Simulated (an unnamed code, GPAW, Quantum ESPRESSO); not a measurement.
# Graphene with a substitutional Mn in every 14 sites: bands and core levels, part 5 of 9

Wanted: the XPS lines and the band structure of graphene with a substitutional Mn in every 14 sites.

unnamed code, Quantum ESPRESSO 7.5 and GPAW 26.7.0; DFT, PBE, plane-wave PAW, default files, scalar-relativistic (the session's first sound run).

So far, work function, upper face (eV): step 2 (the plain sheet) 4.25; step 3 (relaxing the atoms) 3.12; step 4 (bands, DOS and potential) 3.14.

### Step 6. Quantum ESPRESSO: planar potential

Level of this step: DFT, PBE, plane waves, ultrasoft GBRV pseudopotentials, scalar-relativistic (Quantum ESPRESSO).

pp.x writes the bare plus Hartree potential and average.x takes its planar mean, whose flat part in the vacuum is the vacuum level.

The input, pp.in:

```
&inputpp
  prefix = 'pes'
  outdir = './tmp'
  filplot = 'v.dat'
  plot_num = 11
/
```

The input, average.in:

```
1
v.dat
1.0
400
3
3.779
```

Started as:

```
$ OMP_NUM_THREADS=1 pp.x -in pp.in > pp.out
$ OMP_NUM_THREADS=1 average.x < average.in > average.out
```

What it wrote:

```text
[banner, memory and clock lines left out]
Program POST-PROC v.7.5 starts

          URL

     ./tmp/pes.save/

     IMPORTANT: XC functional enforced from input :
     Exchange-correlation= PBE
                           (   1   4   3   4   0   0   0)
     Any further DFT definition will be discarded
     Please, verify this is what you really want

     G-vector sticks info

     Check: negative core charge=   -0.000007

     negative rho (up, down):  2.841E-03 2.382E-03

     Adding external electric field

     Computed dipole along edir(3) :
        Dipole                0.4003 Ry au,          1.0176 Debye
        Dipole field          0.0014 Ry au,

        Potential amp.       -0.0733 Ry
        Total length         26.5623 bohr

     Adding external electric field

     Computed dipole along edir(3) :
        Dipole                0.4003 Ry au,          1.0176 Debye
        Dipole field          0.0014 Ry au,

        Potential amp.       -0.0733 Ry
        Total length         26.5623 bohr

     Calling punch_plot, plot_num =  11

     Adding external electric field

     Computed dipole along edir(3) :
        Dipole                0.4003 Ry au,          1.0176 Debye
        Dipole field          0.0014 Ry au,

        Potential amp.       -0.0733 Ry
        Total length         26.5623 bohr

     Writing data to file  v.dat
     Message from routine chdens:
     namelist plot not found or invalid, exiting
```

Numbers from this step:

| Item | Value |
| --- | --- |
| work function, upper face | 3.166 eV |
| work function, lower face | 4.205 eV |

From the Fermi level. The planar mean, electrostatic potential by z:

| z (Å) | planar mean, electrostatic potential (eV) |
| --- | --- |
| 0.0 | 3.69 |
| 0.5 | 4.20 |
| 1.0 | 4.21 |
| 1.5 | 4.21 |
| 2.0 | 4.21 |
| 2.5 | 4.21 |
| 3.0 | 4.21 |
| 3.5 | 4.21 |
| 4.0 | 4.20 |
| 4.5 | 4.19 |
| 5.0 | 4.13 |
| 5.5 | 3.78 |
| 6.0 | 1.83 |
| 6.5 | -8.89 |
| 7.0 | -26.0 |
| 7.5 | -9.49 |
| 8.0 | -3.26 |
| 8.5 | -0.494 |
| 9.0 | 2.09 |
| 9.5 | 2.78 |
| 10.0 | 3.02 |
| 10.5 | 3.11 |
| 11.0 | 3.15 |
| 11.5 | 3.16 |
| 12.0 | 3.16 |
| 12.5 | 3.17 |
| 13.0 | 3.17 |
| 13.5 | 3.17 |
| 14.0 | 3.17 |
| 14.5 | 3.43 |

### Step 7. Projected DOS and spectra

projwfc.x splits the states by atom and shell, which the spectra need, since each shell has its own cross section.

The input, projwfc.in:

```
&projwfc
  prefix = 'pes'
  outdir = './tmp'
  filpdos = 'pes'
  ngauss = 0
  degauss = 0.01102
  DeltaE = 0.05
  Emin = -30.82
  Emax = 11.18
/
```

Started as:

```
$ OMP_NUM_THREADS=1 mpirun -n 8 projwfc.x -in projwfc.in > projwfc.out
```

What it wrote:

```text
[banner, memory and clock lines left out]
Program PROJWFC v.7.5 starts

          URL

     ./tmp/pes.save/

     IMPORTANT: XC functional enforced from input :
     Exchange-correlation= PBE
                           (   1   4   3   4   0   0   0)
     Any further DFT definition will be discarded
     Please, verify this is what you really want

     Check: negative core charge=   -0.000007

     negative rho (up, down):  2.841E-03 2.382E-03

     Adding external electric field

     Computed dipole along edir(3) :
        Dipole                0.4003 Ry au,          1.0176 Debye
        Dipole field          0.0014 Ry au,

        Potential amp.       -0.0733 Ry
        Total length         26.5623 bohr

     Adding external electric field

     Computed dipole along edir(3) :
        Dipole                0.4003 Ry au,          1.0176 Debye
        Dipole field          0.0014 Ry au,

        Potential amp.       -0.0733 Ry
        Total length         26.5623 bohr

     Gaussian broadening (read from input): ngauss,degauss=   0    0.011020

     Calling projwave ....
     one sub-group per band group will be used

     linear algebra parallelized on   4 procs

  Problem Sizes
  natomwfc =           65
  nx       =           33
  nbnd     =           48
  nkstot   =          148
  npwx     =         1987
  nkb      =          122

     Atomic states used for projection
     (read from pseudopotential files):

     state #   1: atom   1 (Mn ), wfc  1 (l=0 m= 1)
     state #   2: atom   1 (Mn ), wfc  2 (l=1 m= 1)
     state #   3: atom   1 (Mn ), wfc  2 (l=1 m= 2)
     state #   4: atom   1 (Mn ), wfc  2 (l=1 m= 3)
     state #   5: atom   1 (Mn ), wfc  3 (l=0 m= 1)
     state #   6: atom   1 (Mn ), wfc  4 (l=2 m= 1)
     state #   7: atom   1 (Mn ), wfc  4 (l=2 m= 2)
     state #   8: atom   1 (Mn ), wfc  4 (l=2 m= 3)
     state #   9: atom   1 (Mn ), wfc  4 (l=2 m= 4)
     state #  10: atom   1 (Mn ), wfc  4 (l=2 m= 5)
     state #  11: atom   1 (Mn ), wfc  5 (l=1 m= 1)
     state #  12: atom   1 (Mn ), wfc  5 (l=1 m= 2)
     state #  13: atom   1 (Mn ), wfc  5 (l=1 m= 3)
     state #  14: atom   2 (C  ), wfc  1 (l=0 m= 1)
     state #  15: atom   2 (C  ), wfc  2 (l=1 m= 1)
     state #  16: atom   2 (C  ), wfc  2 (l=1 m= 2)
     state #  17: atom   2 (C  ), wfc  2 (l=1 m= 3)
     state #  18: atom   3 (C1 ), wfc  1 (l=0 m= 1)
     state #  19: atom   3 (C1 ), wfc  2 (l=1 m= 1)
     state #  20: atom   3 (C1 ), wfc  2 (l=1 m= 2)
     state #  21: atom   3 (C1 ), wfc  2 (l=1 m= 3)
     state #  22: atom   4 (C1 ), wfc  1 (l=0 m= 1)
     state #  23: atom   4 (C1 ), wfc  2 (l=1 m= 1)
     state #  24: atom   4 (C1 ), wfc  2 (l=1 m= 2)
     state #  25: atom   4 (C1 ), wfc  2 (l=1 m= 3)
     state #  26: atom   5 (C  ), wfc  1 (l=0 m= 1)
     state #  27: atom   5 (C  ), wfc  2 (l=1 m= 1)
     state #  28: atom   5 (C  ), wfc  2 (l=1 m= 2)
     state #  29: atom   5 (C  ), wfc  2 (l=1 m= 3)
     state #  30: atom   6 (C1 ), wfc  1 (l=0 m= 1)
     state #  31: atom   6 (C1 ), wfc  2 (l=1 m= 1)
     state #  32: atom   6 (C1 ), wfc  2 (l=1 m= 2)
     state #  33: atom   6 (C1 ), wfc  2 (l=1 m= 3)
     state #  34: atom   7 (C  ), wfc  1 (l=0 m= 1)
     state #  35: atom   7 (C  ), wfc  2 (l=1 m= 1)
     state #  36: atom   7 (C  ), wfc  2 (l=1 m= 2)
     state #  37: atom   7 (C  ), wfc  2 (l=1 m= 3)
     state #  38: atom   8 (C1 ), wfc  1 (l=0 m= 1)
     state #  39: atom   8 (C1 ), wfc  2 (l=1 m= 1)
     state #  40: atom   8 (C1 ), wfc  2 (l=1 m= 2)
     state #  41: atom   8 (C1 ), wfc  2 (l=1 m= 3)
[...]
state #  54: atom  12 (C  ), wfc  1 (l=0 m= 1)
     state #  55: atom  12 (C  ), wfc  2 (l=1 m= 1)
     state #  56: atom  12 (C  ), wfc  2 (l=1 m= 2)
     state #  57: atom  12 (C  ), wfc  2 (l=1 m= 3)
     state #  58: atom  13 (C1 ), wfc  1 (l=0 m= 1)
     state #  59: atom  13 (C1 ), wfc  2 (l=1 m= 1)
     state #  60: atom  13 (C1 ), wfc  2 (l=1 m= 2)
     state #  61: atom  13 (C1 ), wfc  2 (l=1 m= 3)
     state #  62: atom  14 (C1 ), wfc  1 (l=0 m= 1)
     state #  63: atom  14 (C1 ), wfc  2 (l=1 m= 1)
     state #  64: atom  14 (C1 ), wfc  2 (l=1 m= 2)
     state #  65: atom  14 (C1 ), wfc  2 (l=1 m= 3)

 k =   0.0000000000  0.0000000000  0.0000000000
==== e(   1) =   -82.03321 eV ====
     psi = 0.966*[#   1]+0.006*[#  61]+0.004*[#  32]+0.004*[#  40]+0.003*[#  31]
          +0.003*[#  39]+0.003*[#  59]+0.002*[#   5]+0.002*[#  30]+0.002*[#  38]
          +0.002*[#  58]+0.001*[#  33]+0.001*[#  41]
    |psi|^2 = 1.000
==== e(   2) =   -50.94297 eV ====
     psi = 0.932*[#   3]+0.056*[#   4]+0.002*[#  31]+0.002*[#  30]+0.001*[#  32]
          +0.001*[#  39]
    |psi|^2 = 1.000
==== e(   3) =   -50.94235 eV ====
     psi = 0.932*[#   4]+0.056*[#   3]+0.002*[#  59]+0.002*[#  61]+0.002*[#  58]
          +0.001*[#  40]+0.001*[#  39]
    |psi|^2 = 1.000
==== e(   4) =   -50.62709 eV ====
     psi = 0.990*[#   2]+0.002*[#  61]+0.002*[#  32]+0.002*[#  40]
    |psi|^2 = 1.000
==== e(   5) =   -20.34559 eV ====
     psi = 0.091*[#  34]+0.080*[#  14]+0.080*[#  26]+0.080*[#  54]+0.077*[#  22]
          +0.077*[#  42]+0.077*[#  50]+0.074*[#  18]+0.074*[#  46]+0.074*[#  62]
          +0.042*[#  30]+0.042*[#  38]+0.042*[#  58]+0.024*[#   5]+0.022*[#  11]
          +0.007*[#  61]+0.005*[#  32]+0.005*[#  40]+0.002*[#  41]+0.002*[#  33]
          +0.002*[#  44]+0.001*[#  20]+0.001*[#  25]+0.001*[#  53]
    |psi|^2 = 0.987
==== e(   6) =   -17.44183 eV ====
     psi = 0.179*[#  34]+0.054*[#  46]+0.053*[#  29]+0.050*[#  62]+0.049*[#  42]
          +0.046*[#  18]+0.044*[#  52]+0.044*[#  22]+0.043*[#  16]+0.042*[#  50]
          +0.040*[#  25]+0.036*[#  14]+0.032*[#  56]+0.030*[#  54]+0.030*[#  26]
          +0.025*[#  65]+0.024*[#  45]+0.021*[#  48]+0.020*[#  44]+0.019*[#  57]
          +0.018*[#  60]+0.017*[#  41]+0.014*[#  20]+0.011*[#  21]+0.011*[#  32]
          +0.009*[#  33]+0.008*[#  17]+0.003*[#  24]+0.003*[#  49]+0.002*[#  53]
          +0.002*[#  64]+0.001*[#  28]+0.001*[#  30]+0.001*[#  61]+0.001*[#  38]

    |psi|^2 = 0.983
==== e(   7) =   -17.43741 eV ====
     psi = 0.124*[#  26]+0.104*[#  18]+0.064*[#  42]+0.060*[#  14]+0.060*[#  22]
          +0.051*[#  37]+0.048*[#  62]+0.044*[#  38]+0.040*[#  57]+0.039*[#  48]
          +0.039*[#  21]+0.038*[#  58]+0.034*[#  45]+0.034*[#  53]+0.031*[#  40]
          +0.027*[#  28]+0.026*[#  33]+0.024*[#  49]+0.022*[#  52]+0.013*[#  61]
          +0.011*[#  36]+0.009*[#  54]+0.008*[#  29]+0.008*[#  46]+0.005*[#  32]
          +0.004*[#  60]+0.003*[#  24]+0.002*[#   9]+0.002*[#  20]+0.002*[#  44]
          +0.001*[#  64]+0.001*[#  13]+0.001*[#  41]
    |psi|^2 = 0.983
==== e(   8) =   -17.43656 eV ====
[...]
+0.001*[#  48]+0.001*[#  54]+0.001*[#   1]
[...]
+0.002*[#  62]+0.002*[#  37]
[...]
+0.002*[#  58]+0.001*[#  32]+0.001*[#  38]+0.001*[#  65]
[...]
+0.001*[#  45]+0.001*[#  57]
[...]
+0.001*[#  56]+0.001*[#  30]+0.001*[#  52]+0.001*[#  10]
[...]
+0.002*[#  11]+0.001*[#   1]
[...]
+0.001*[#  16]
[...]
+0.001*[#  63]
[...]
+0.001*[#  53]
[...]
+0.001*[#  24]+0.001*[#  48]
[...]
+0.001*[#   1]
[...]
+0.001*[#  33]
[...]
+0.001*[#  48]+0.001*[#  46]+0.001*[#  62]
[...]
+0.001*[#  36]+0.001*[#  43]+0.001*[#  48]+0.001*[#  56]
[...]
+0.001*[#  38]+0.001*[#  50]
[...]
+0.002*[#  58]+0.001*[#  42]+0.001*[#  38]+0.001*[#  14]
[...]
+0.001*[#  58]
[...]
+0.001*[#  55]+0.001*[#  19]+0.001*[#  47]+0.001*[#  63]
[...]
+0.001*[#  33]
[...]
k =  -0.0314970394  0.0909241209  0.0000000000
[...]
+0.002*[#  58]+0.001*[#  33]+0.001*[#  41]
[...]
+0.001*[#  39]
[...]
+0.001*[#  40]+0.001*[#  39]
[...]
psi = 0.990*[#   2]+0.002*[#  61]+0.002*[#  32]+0.002*[#  40]
[...]
+0.001*[#  49]+0.001*[#  65]
[...]
+0.005*[#  56]+0.003*[#  36]+0.003*[#  13]
[...]
+0.001*[#  13]
[...]
+0.001*[#  36]
[...]
+0.001*[#  33]+0.001*[#  48]+0.001*[#  10]+0.001*[#  45]
[...]
+0.002*[#  53]
[...]
+0.001*[#  58]
[...]
+0.001*[#   7]+0.001*[#  47]+0.001*[#   5]
[...]
+0.002*[#  61]+0.001*[#  34]+0.001*[#  43]+0.001*[#  52]
[...]
+0.001*[#  62]+0.001*[#  23]+0.001*[#  34]
[...]
+0.001*[#   8]+0.001*[#  10]+0.001*[#  26]
[...]
+0.001*[#  56]+0.001*[#  60]
[...]
+0.001*[#  24]+0.001*[#  42]+0.001*[#  27]
[...]
+0.001*[#  30]+0.001*[#  42]+0.001*[#  43]
[...]
+0.002*[#  42]+0.002*[#  55]
[...]
+0.002*[#  61]+0.002*[#  38]
[...]
+0.001*[#  13]+0.001*[#  25]
[...]
+0.001*[#  44]+0.001*[#  45]+0.001*[#   5]+0.001*[#  21]
[...]
+0.002*[#  40]+0.001*[#  44]+0.001*[#  48]+0.001*[#  60]
[...]
+0.002*[#  24]+0.001*[#  28]+0.001*[#  10]+0.001*[#  27]
[...]
+0.001*[#  55]
[...]
k =  -0.0629940788  0.1818482419  0.0000000000
[...]
psi = 0.990*[#   2]+0.002*[#  61]+0.002*[#  32]+0.002*[#  40]
[...]
+0.001*[#  11]+0.001*[#  12]+0.001*[#  28]+0.001*[#  52]
[...]
+0.002*[#  54]+0.001*[#  43]+0.001*[#  26]+0.001*[#  41]
[...]
+0.002*[#  58]+0.001*[#  13]+0.001*[#  41]+0.001*[#  46]
[...]
+0.002*[#  13]+0.002*[#  62]+0.001*[#  44]+0.001*[#  52]
[...]
+0.002*[#  65]+0.002*[#   5]+0.001*[#  48]
[...]
+0.001*[#  59]+0.001*[#  22]+0.001*[#  32]+0.001*[#  64]
[...]
+0.001*[#  20]+0.001*[#  28]+0.001*[#  48]+0.001*[#  62]
[...]
+0.001*[#  18]+0.001*[#  45]+0.001*[#  47]+0.001*[#  62]
[...]
+0.001*[#  24]+0.001*[#  25]+0.001*[#  54]
[...]
+0.002*[#  40]+0.001*[#  29]+0.001*[#  30]+0.001*[#  65]
[...]
+0.002*[#  41]+0.001*[#  57]
[...]
+0.001*[#   5]+0.001*[#  23]+0.001*[#  63]+0.001*[#  30]
[...]
k =  -0.0944911183  0.2727723628  0.0000000000
[...]
+0.002*[#  58]+0.001*[#  33]+0.001*[#  41]
[...]
+0.001*[#  40]+0.001*[#  39]
[...]
psi = 0.990*[#   2]+0.002*[#  61]+0.002*[#  32]+0.002*[#  40]
[...]
+0.001*[#  12]+0.001*[#  28]
[...]
+0.002*[#  41]+0.001*[#  12]+0.001*[#  40]
[...]
+0.002*[#  10]+0.002*[#  13]+0.001*[#  34]+0.001*[#   9]
[...]
+0.001*[#  62]+0.001*[#  36]+0.001*[#  19]
[...]
+0.002*[#  13]+0.002*[#  30]+0.001*[#   7]+0.001*[#  12]
[...]
+0.040*[#  54]+0.0
[... cut ...]
[#  61]+0.012*[#  45]+0.012*[#  18]+0.012*[#  44]
[...]
+0.003*[#  12]+0.002*[#  57]+0.002*[#  17]
[...]
+0.001*[#  20]
[...]
+0.001*[#   7]
[...]
+0.001*[#  29]
[...]
+0.002*[#  12]+0.003*[#  20]+0.002*[#  38]+0.001*[#  10]
[...]
+0.001*[#  54]+0.001*[#   9]
[...]
+0.001*[#  19]+0.001*[#  39]
[...]
+0.002*[#   8]+0.001*[#  63]
[...]
+0.001*[#  58]
[...]
+0.001*[#  14]+0.001*[#  18]
[...]
+0.001*[#  65]
[...]
+0.001*[#  19]
    |psi|^2 = 0.994
==== e(  24) =    -6.35838 eV ====
     psi = 0.109*[#  39]+0.095*[#  19]+0.090*[#  27]+0.085*[#  31]+0.084*[#  59]
[...]
+0.002*[#  40]+0.002*[#   8]+0.002*[#  65]
    |psi|^2 = 0.989
==== e(  25) =    -6.06652 eV ====
     psi = 0.112*[#  45]+0.093*[#  21]+0.082*[#  29]+0.065*[#  57]+0.051*[#  25]
[...]
|psi|^2 = 0.996
==== e(  26) =    -4.89231 eV ====
     psi = 0.104*[#  31]+0.103*[#  43]+0.086*[#  55]+0.077*[#  59]+0.064*[#  19]
[...]
+0.001*[#  42]
    |psi|^2 = 0.996
==== e(  27) =    -4.84272 eV ====
     psi = 0.201*[#  61]+0.128*[#  32]+0.084*[#  40]+0.075*[#   5]+0.043*[#  36]
[...]
+0.001*[#  16]+0.001*[#  45]+0.001*[#  63]
    |psi|^2 = 0.996
==== e(  28) =    -4.51951 eV ====
     psi = 0.160*[#   7]+0.104*[#  10]+0.076*[#  40]+0.068*[#  39]+0.046*[#  31]
[...]
|psi|^2 = 0.997
==== e(  29) =    -4.01814 eV ====
     psi = 0.172*[#   8]+0.094*[#  27]+0.089*[#  61]+0.077*[#  19]+0.063*[#  35]
[...]
+0.002*[#  44]+0.002*[#  30]+0.002*[#  38]+0.002*[#  57]+0.001*[#  26]
          +0.001*[#  60]
    |psi|^2 = 0.996
==== e(  30) =    -3.31499 eV ====
     psi = 0.094*[#   7]+0.072*[#  47]+0.072*[#   8]+0.069*[#  39]+0.068*[#  23]
          +0.064*[#  51]+0.049*[#  27]+0.047*[#  63]+0.047*[#  43]+0.046*[#  15]
          +0.041*[#  40]+0.041*[#  61]+0.037*[#  35]+0.036*[#  32]+0.029*[#  31]
          +0.028*[#  19]+0.023*[#  41]+0.019*[#  59]+0.014*[#  55]+0.013*[#  33]
          +0.012*[#   6]+0.010*[#  37]+0.006*[#  44]+0.005*[#  30]+0.005*[#  57]
          +0.003*[#  58]+0.003*[#  38]+0.003*[#  48]+0.003*[#   5]+0.003*[#  17]
          +0.003*[#  65]+0.003*[#  24]+0.003*[#  25]+0.003*[#  29]+0.002*[#  28]
          +0.003*[#  49]+0.002*[#   9]+0.001*[#  64]+0.001*[#  12]+0.001*[#  13]
          +0.001*[#  56]+0.001*[#  14]
    |psi|^2 = 0.996
==== e(  31) =    -2.86218 eV ====
     psi = 0.130*[#  15]+0.085*[#  31]+0.073*[#  51]+0.070*[#  47]+0.067*[#  35]
```

Numbers from this step:

```
share of occupied states in no projected shell : 0.0053 of the occupied states in the window
DOS at the Fermi level                         : 2.089 states/eV/cell
```

Simulated valence spectra by photon energy, shown to 13 eV, since a deeper line would dwarf them at some energies; the 100 % can be that line's tail at the edge; this run's widths, added to any smearing of the DOS itself: Gaussian 0.15 eV, Lorentzian 0.2 eV. Table of intensity by binding energy, zero at the Fermi level; values in % of the maximum within 13 eV:

| binding energy (eV) | 21.2 eV | 40.8 eV | 1486.7 eV | 2150 eV | 5950 eV |
| --- | --- | --- | --- | --- | --- |
| -1.0 | 0.839 | 0.977 | 1.15 | 1.11 | 0.798 |
| -0.5 | 1.42 | 1.69 | 2.12 | 2.03 | 1.52 |
| 0.0 | 7.44 | 9.84 | 14.1 | 13.2 | 9.40 |
| 0.5 | 16.0 | 17.5 | 26.4 | 29.4 | 32.8 |
| 1.0 | 13.9 | 16.4 | 18.0 | 15.9 | 8.83 |
| 1.5 | 28.5 | 34.5 | 37.1 | 31.1 | 12.9 |
| 2.0 | 45.2 | 57.9 | 65.4 | 53.4 | 18.1 |
| 2.5 | 49.5 | 66.3 | 79.9 | 65.5 | 22.5 |
| 3.0 | 50.6 | 70.6 | 89.9 | 74.0 | 26.3 |
| 3.5 | 53.2 | 61.1 | 61.5 | 52.9 | 24.8 |
| 4.0 | 93.9 | 94.6 | 89.7 | 91.9 | 87.4 |
| 4.5 | 57.4 | 58.5 | 53.0 | 51.9 | 42.9 |
| 5.0 | 47.0 | 41.5 | 19.9 | 18.4 | 11.6 |
| 5.5 | 84.8 | 74.2 | 37.4 | 35.9 | 24.0 |
| 6.0 | 84.6 | 72.2 | 38.2 | 40.4 | 35.3 |
| 6.5 | 85.3 | 70.4 | 28.5 | 30.0 | 24.3 |
| 7.0 | 84.6 | 69.6 | 32.2 | 35.4 | 30.8 |
| 7.5 | 70.6 | 58.1 | 30.4 | 34.3 | 31.1 |
| 8.0 | 53.1 | 45.2 | 35.7 | 40.9 | 36.0 |
| 8.5 | 49.5 | 43.1 | 46.1 | 54.5 | 51.5 |
| 9.0 | 33.4 | 29.2 | 31.7 | 37.4 | 34.4 |
| 9.5 | 37.5 | 33.2 | 38.9 | 45.7 | 41.2 |
| 10.0 | 35.9 | 31.6 | 32.9 | 38.6 | 34.8 |
| 10.5 | 29.0 | 27.6 | 44.1 | 52.5 | 48.2 |
| 11.0 | 21.8 | 24.3 | 43.3 | 51.7 | 47.0 |
| 11.5 | - | 24.2 | 46.7 | 55.8 | 50.9 |
| 12.0 | - | 34.1 | 72.1 | 86.3 | 78.7 |
| 12.5 | - | 31.7 | 66.8 | 80.0 | 72.8 |

Maxima picked by a test of local sharpness, so broad peaks and shoulders can be missing; peaks within 0.45 eV of a curve's cut are left out. Valence peaks, by row, the first 40 of 68 rows:

| photon energy (eV) | binding energy (eV) | height (% of the maximum within 13 eV) | main shell | its share (%) |
| --- | --- | --- | --- | --- |
| 21.2 | 10.1 | 37.16 | C 2p | 94.47 |
| 21.2 | 9.553 | 38.57 | C 2p | 94.05 |
| 21.2 | 8.203 | 66.93 | C 2p | 95.74 |
| 21.2 | 7.153 | 87.45 | C 2p | 97.98 |
| 21.2 | 6.653 | 89.95 | C 2p | 98.28 |
| 21.2 | 5.903 | 88.49 | C 2p | 97.54 |
| 21.2 | 5.403 | 86.13 | C 2p | 97.73 |
| 21.2 | 4.103 | 100 | C 2p | 95.19 |
| 21.2 | 3.203 | 56.08 | C 2p | 90.36 |
| 21.2 | 2.653 | 51.5 | C 2p | 87.78 |
| 21.2 | 2.003 | 45.43 | C 2p | 90.34 |
| 21.2 | 0.4034 | 17.25 | C 2p | 93.18 |
| 40.8 | 16.2 | 32.13 | C 2s | 53.53 |
| 40.8 | 13.2 | 36.65 | C 2p | 62.85 |
| 40.8 | 11.9 | 36.05 | C 2p | 69.95 |
| 40.8 | 10.1 | 33 | C 2p | 83.89 |
| 40.8 | 9.553 | 34.2 | C 2p | 83.04 |
| 40.8 | 8.203 | 57.57 | C 2p | 86.54 |
| 40.8 | 7.153 | 71.86 | C 2p | 92.64 |
| 40.8 | 6.653 | 74.09 | C 2p | 92.79 |
| 40.8 | 5.853 | 76.55 | C 2p | 87.63 |
| 40.8 | 5.403 | 75.02 | C 2p | 87.4 |
| 40.8 | 4.103 | 100 | C 2p | 74.47 |
| 40.8 | 3.153 | 71.85 | C 2p | 54.14 |
| 40.8 | 2.753 | 74.44 | Mn 3d | 53.08 |
| 40.8 | 2.003 | 58.25 | C 2p | 54.85 |
| 1487 | 19.1 | 149.1 | C 2s | 97.87 |
| 1487 | 18.4 | 107 | C 2s | 98.04 |
| 1487 | 17.25 | 131.9 | C 2s | 97.18 |
| 1487 | 16.2 | 124.6 | C 2s | 96.91 |
| 1487 | 15.2 | 96.21 | C 2s | 97.37 |
| 1487 | 14.25 | 87.33 | C 2s | 97.26 |
| 1487 | 13.2 | 97.47 | C 2s | 93.67 |
| 1487 | 12.45 | 67.67 | C 2s | 94.4 |
| 1487 | 11.9 | 76.08 | C 2s | 93.7 |
| 1487 | 10.6 | 44.62 | C 2s | 90.8 |
| 1487 | 8.253 | 51.36 | C 2s | 79.23 |
| 1487 | 5.853 | 43.25 | C 2s | 38.35 |
| 1487 | 4.153 | 95.79 | Mn 3d | 55.88 |
| 1487 | 2.803 | 100 | Mn 3d | 91.21 |

Spectra as before, but with a recipe of its own (widths, and in some runs the light), which changes peak heights and what is resolved: Gaussian 0.15 eV, Lorentzian 0.2 eV plus 0 times the binding energy, linear light, analyser at 0°, emission 45° from the normal, Fermi edge at 77 K; some photon energies differ too.

[end of part 5 of 9]

[Logs are printed without paths, hosts, clocks, repeated set-up lines and the standing remarks that a program may print on its own settings, such as how far it seeks lower states.]

[Hosts, paths, dates, database ids (printed as entryN), source tags and the programs' standing remarks are cut or masked in the printed files.]

[Maps of the electrostatic potential energy from the unnamed code leave out the sawtooth potential of an applied field or a dipole correction, so their vacuum need not be flat; work functions include it.]
